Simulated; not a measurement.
This Zn2Cd3Se structure is the end of a relaxation. The cell was found from a structure generator's guess, not taken from experiment.

The calculation used DFT PBE, scalar-relativistic, plane waves, PAW. Cutoff 420 eV, Γ-centred mesh, Gaussian smearing, no spin polarisation.

```
Zn Cd Se
1.0
     3.85566    0.00000    0.00000
     0.00000    3.85566    0.00000
     0.00000    0.00000    8.55455
Zn Cd Se
2 3 1
Cartesian
  0.0000 0.0000 2.9363
  0.0000 0.0000 5.6183
  1.9278 1.9278 1.4632
  1.9278 1.9278 4.2773
  1.9278 1.9278 7.0914
  0.0000 0.0000 0.0000
```

The zero of energy is the elements' standard structures at the same level; no fitted shifts are applied.

Question: Find its symmetry and describe it.

Answer: P4/mmm (No. 123). Conventional cell: a = 3.856 Å, c = 8.555 Å. Zn has 1 Zn at 2.68 Å, 1 Se at 2.94 Å and 8 Cd at 3.04–3.10 Å; around Cd on a site of symmetry 4mm lie 2 Cd at 2.81–2.93 Å, 4 Se at 3.09 Å and 4 Zn at 3.10 Å; Cd on a site of symmetry 4/mmm is surrounded by 2 Cd at 2.81 Å and 8 Zn at 3.04 Å; Se is surrounded by 2 Zn at 2.94 Å, 8 Cd at 3.09 Å and 4 Se at 3.86 Å.

Question: How far does it lie from the elements in energy?

Answer: +0.02 eV/atom. The formation energy is too near zero to say whether this cell lies below the elements.

Question: Is it a metal?

Answer: Yes, bands cross the Fermi level on the 10×10×4 mesh.

Question: From what recipe could a structure generator have reached it?

Answer: One such recipe: species swapped into a database cell of Al3Ni2Pt (P4/mmm, No. 123). Other recipes can lead to the same cell.

The last run used a 10×10×4 mesh (in the run's order of axes) for its 6-atom cell and Gaussian smearing of 0.10 eV. The k mesh leaves some 4 meV/atom of noise in the energy of each metallic cell. The reference form of Se is held partly by dispersion forces, which this level lacks. A structure relaxed within its symmetry needn't be a true minimum. Another cell of the same search, in P-4m2, lies 21 meV/atom lower, so this cell isn't the stable form at this level.

Cost: 3 of the runs behind this (PBE cell relaxation; inputs of 6 atoms) took 29 s to 12 min of wall time each, on one thread of AMD EPYC 7R43 (Zen 3). Launch command: `dft run input.yaml --threads 1 --pin off --max-ram 2560MiB --backend cpu --events-out ev --progress --plain --runs-dir out`. The hosts were shared, so the times are rough. The program was a development build.
